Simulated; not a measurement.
# LaCu₂Si₂, relaxation

Run with:

```bash
dft run input.yaml --threads 1 --pin off --max-ram 2560MiB --backend cpu --events-out ev --progress --plain --runs-dir out
```

The input file (plane waves):

```yaml
crystal:
  lattice:
    - [0.0, 4.136476, 0.0]
    - [4.136476, 0.0, 0.0]
    - [2.068238, 2.068238, -5.008856]
  atoms:
    - { symbol: La, position: [0.0, 0.0, 0.0] }
    - { symbol: Cu, position: [0.75, 0.25, 0.5] }
    - { symbol: Cu, position: [0.25, 0.75, 0.5] }
    - { symbol: Si, position: [0.37939, 0.37939, 0.24122] }
    - { symbol: Si, position: [0.62061, 0.62061, 0.75878] }
  symmetry: { tolerance: 0.0003 }
kpoints:
  mp_grid: { grid: [5, 5, 5], shift: [0, 0, 0] }
magnetization:
  spin_polarized: false
scf:
  occupations: { method: fermi_dirac, width: 0.3 }
  n_extra_bands: 0
  max_iter: 60
hamiltonian:
  pseudopotentials: { kind: paw }
  xc: pbe
basis:
  ecutwfc: 420
output:
  forces: true
  stress: true
  eigenvalues: true
relax:
  max_steps: 40
  cell: {}
```

Origin of the cell: a known structure type with other elements, at an estimated volume, so it need not be a known compound.

Output:

```
Error: inconsistent input (scf.n_extra_bands, scf.occupations.method): n_bands = 29 leaves no empty band above the 29 bands per channel that the deck's 57 electrons occupy, and the occupations search for the Fermi level (a smearing at a finite width, or tetrahedra): a level found among occupied bands alone can fill a metal as an insulator; raise scf.n_extra_bands until at least […]
```

Why did it fail?

It holds too few bands: `scf.n_extra_bands` typed as 0; `scf.occupations` typed as { method: fermi_dirac, width: 0.3 }. The input was rejected before any iteration.

Time and hardware: the run behind this (5 atoms in its input) lasted 0.07 s of wall time on one thread of Arm Neoverse V2. The host was shared, so the time is rough. The program was a development build.
